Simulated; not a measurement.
Relaxed sheet of LuClF:

```xyz
3
Lattice="3.4531 0.0000 0.0000 -1.7265 2.9904 0.0000 0.0000 0.0000 32.0000" Properties=species:S:1:pos:R:3 pbc="T T F"
Lu    0.0000    0.0000   16.1849
F     0.0000    1.9936   17.4154
Cl    0.0000    1.9936   14.3997
```

All numbers below come from an electronic-structure code, DFT PBE+D3(BJ), scalar-relativistic, plane waves, PAW. Plane waves to 420 eV, a k mesh through Γ of 9×9×1 on the computed 3-atom cell and Gaussian smearing (0.02 eV); collinear spin with starting moments 0.2 0.0 0.0 μB. The sheet is isolated along c (Coulomb cut-off).

Atoms relax at each strain; gaps are the least on the k mesh and, where one was run, the band path; stress is positive in compression. Unstrained, the thickness is 3.016 Å; its gap was read on the k mesh alone and doesn't compare with the rows, so it is left out.

(1) How does it respond to biaxial strain?

The state reached may not be the lowest one. Spin-orbit coupling is left out, which matters for the bands of heavy elements. The sheet is a generated trial structure of the 1H type, which may not exist. Gaps are read on the k points sampled, so a band crossing between them can be missed.

Answers

(1) 
| strain (%) | ΔE (meV/cell) | σxx (N/m) | σyy (N/m) | gap | thickness (Å) |
| --- | --- | --- | --- | --- | --- |
| -4 | 97.0 | 4.07 | 4.07 | 0.50 eV | 3.104 |
| -2 | 23.4 | 1.88 | 1.88 | 0.60 eV | 3.058 |
| +2 | 21.4 | -1.60 | -1.60 | 0.61 eV | 2.975 |
| +4 | 82.6 | -2.97 | -2.97 | 0.55 eV | 2.937 |
| +7 | 239.3 | -4.64 | -4.64 | 0.42 eV | 2.886 |

The stresses at ±2 % give slopes of 87 (xx) and 87 N/m (yy), which are C11 + C12 and C22 + C12 of the sheet. The energy agrees: (ΔE₊ + ΔE₋)/(ε²·A) with A = 10.33 Å² is 174 N/m, against their sum of 174 N/m.

Wall time of the runs with 3 atoms in the input, where recorded: PBE+D3(BJ) cell relaxation, 12 s; PBE+D3(BJ) relaxation (5 runs), 22 to 37 s each. They ran on 4 threads of Intel Xeon Platinum 8488C (Sapphire Rapids). Launch command: `dft run input.yaml --threads 4 --pin off --max-ram 10240MiB --backend cpu --events-out ev --progress --plain --runs-dir out`. This isn't a like-for-like benchmark. The hosts were shared, and the program was a development build.
